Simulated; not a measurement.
The cell below belongs to a search over invented structures; it isn't taken from experiment.

Input and command of a plane-wave DFT calculation:

```yaml
crystal:
  lattice:
    - [3.72642706, 2.15145366, 6.0852299]
    - [-3.72642706, 2.15145366, 6.0852299]
    - [0.0, -4.30290733, 6.0852299]
  atoms:
    - { symbol: Hf, position: [0.0, 0.0, 0.0] }
    - { symbol: Sn, position: [0.0, 0.5, 0.0] }
    - { symbol: Sn, position: [0.5, 0.0, 0.0] }
    - { symbol: Sn, position: [0.0, 0.0, 0.5] }
    - { symbol: S, position: [0.75298777, 0.24103668, 0.75298777] }
    - { symbol: S, position: [0.24103668, 0.75298777, 0.75298777] }
    - { symbol: S, position: [0.75298777, 0.75298777, 0.75298777] }
    - { symbol: S, position: [0.75298777, 0.75298777, 0.24103668] }
    - { symbol: S, position: [0.24701223, 0.75896332, 0.24701223] }
    - { symbol: S, position: [0.75896332, 0.24701223, 0.24701223] }
    - { symbol: S, position: [0.24701223, 0.24701223, 0.24701223] }
    - { symbol: S, position: [0.24701223, 0.24701223, 0.75896332] }
basis:
  ecutwfc: 420
kpoints:
  mp_grid: { grid: [6, 6, 6] }
hamiltonian:
  xc: pbe
scf:
  occupations: { method: gaussian, width: 0.02 }
output:
  forces: true
  stress: true
  eigenvalues: true
relax:
  adjacent_minimum: "off"
  f_tol: 0.01
  max_steps: 80
  cell: { stress_tol: 0.05 }
```

```bash
dft run input.yaml --threads 1 --pin off --max-ram 2560MiB --backend cpu --events-out ev --progress --plain --runs-dir out
```

Processor: Intel(R) Xeon(R) 6975P-C (Granite Rapids), 1 thread, on a host shared with other jobs.

Estimate time, memory and problem size.

About 3.1 min, peak memory 0.89 GiB. It solves 70 bands at 32 k points (after reduction by symmetry) with about 5745 plane waves (on the last cell), in 44 SCF iterations over 6 ionic steps.
